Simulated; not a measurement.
**Run, AsAuS$_{4}$**

input.yaml

```yaml
crystal:
  lattice:
    - [5.857181, 0.057161, 0.071219]
    - [1.35256, 6.749718, 0.072809]
    - [0.448201, 1.661769, 7.760292]
  atoms:
    - { symbol: S, position: [0.414381, 0.243967, 0.372925] }
    - { symbol: S, position: [0.591557, 0.729404, 0.641438] }
    - { symbol: S, position: [0.055433, 0.024944, 0.674972] }
    - { symbol: S, position: [0.956536, 0.988893, 0.275124] }
    - { symbol: S, position: [0.165257, 0.544823, 0.658726] }
    - { symbol: S, position: [0.773383, 0.523332, 0.29745] }
    - { symbol: Au, position: [0.025574, 0.992251, 0.990206] }
    - { symbol: Au, position: [0.52448, 0.519762, 0.488809] }
    - { symbol: S, position: [0.682226, 0.300002, 0.979616] }
    - { symbol: S, position: [0.265689, 0.673883, 0.038512] }
    - { symbol: As, position: [0.764297, 0.249353, 0.239357] }
    - { symbol: As, position: [0.252702, 0.737945, 0.773524] }
kpoints:
  mp_grid: { grid: [3, 3, 3], shift: [0.5, 0.5, 0.5] }
magnetization:
  spin_polarized: false
scf:
  occupations: { method: cold, width: 0.2384 }
  lower_state_search: "off"
  max_iter: 200
hamiltonian:
  pseudopotentials: { kind: paw }
  xc: r2scan
basis:
  ecutwfc: 500
  fft_grid_basis: typed
output:
  forces: true
  stress: true
  eigenvalues: true
  populations: true
  elf: true
  write_potential: true
  volumetric_format: npy
  dos:
    e_range: [-12, 8]
    de: 0.05
    projected: { site_lists: { As: [As], Au: [Au], S: [S] } }
checkpoint:
  read: saved_state
```

The run starts from an earlier solution of this cell. 

Excerpt of what it printed:

```
Free energy (F): -43298.0922 eV
F+E_penalty+E_count: -43298.0922 eV  (lagrangian_ev)
Harris-Foulkes:  -43298.0922 eV  (|F-HF|=4.00e-9)
Internal energy: -43298.0922 eV  (E = F + TS)
E sigma→0 (E₀):  -43298.0922 eV
Fermi energy:    5.3810 eV
Smearing:        width narrowed from 0.2384 eV (input) to 0.0610 eV after iteration 8, whose occupations did not sum to the number of electrons (Fermi level in a gap)
--- Per-component energies (eV) ---
  E_band       = -1810.5960
  E_kinetic    = 2285.2887
  E_local      = -14548.1053  (includes V_loc(G=0)·N_el)
  E_nonlocal   = -954.3793
  E_hartree    = 6610.9397
  E_xc         = -1320.7892
  E_vxc        = -1545.3205  (∫ρ·V_xc dr)
  E_paw        = -28038.8152  (= ΣΔE_a)
  E_vpaw       = -358.9169  (= ΣTr[D̂ρ^β])
  E_aug_tail   = 0.0014  (compensation charges beyond the density's cutoff)
  E_vtau       = 88.9593  (kinetic-family band-sum trace: ∫τ·v_τ [+ j·A + Jᵃ·Aᵃ] dr)
  E_ewald      = -7328.0874
  E_core_change = -4.1456  (= ΣΔE_core)
  E_smearing   = 0.0000  (= −TS)
  E_count      =  0.0000  (occupations off the electron count; not in F)
--- Forces (eV/Å), atoms counted from 1 ---
  atom   1  S      0.9232     0.7012     0.4568
  atom   2  S      2.2815     2.1232     1.0041
  atom   3  S     -0.6756     1.7191     1.1708
  atom   4  S      3.9839    -7.1014     2.6737
  atom   5  S     -2.7099    -5.2985    -2.4781
  atom   6  S      6.3235     1.7817    -3.5887
  atom   7  Au    -1.8264     2.1855    -1.2468
  atom   8  Au    -7.0057    -1.8526     3.4050
  atom   9  S      1.0254    -1.1628    -1.9088
  atom  10  S      0.2103    -0.0994     1.7146
  atom  11  As    -5.6096     4.7970    -0.7548
  atom  12  As     3.0794     2.2069    -0.4480
--- Stress (GPa, compression-positive) ---
        8.4824      -1.2993      -1.7855
       -1.2993      17.8850       4.5950
       -1.7855       4.5950      12.5766
  P = ⅓ Tr σ = 12.9813 GPa (129.813 kbar)
```

Total energies depend on the potentials used, so only differences within one code and one set of settings carry meaning.

Origin: a cell with some sites substituted, so it need not be a known compound. Caveats: atoms or cell far from equilibrium; wide smearing.

Run time: the run behind this (12 atoms in its input) needed 29 s of wall time on 2 threads (processor not recorded). The program was a development build.
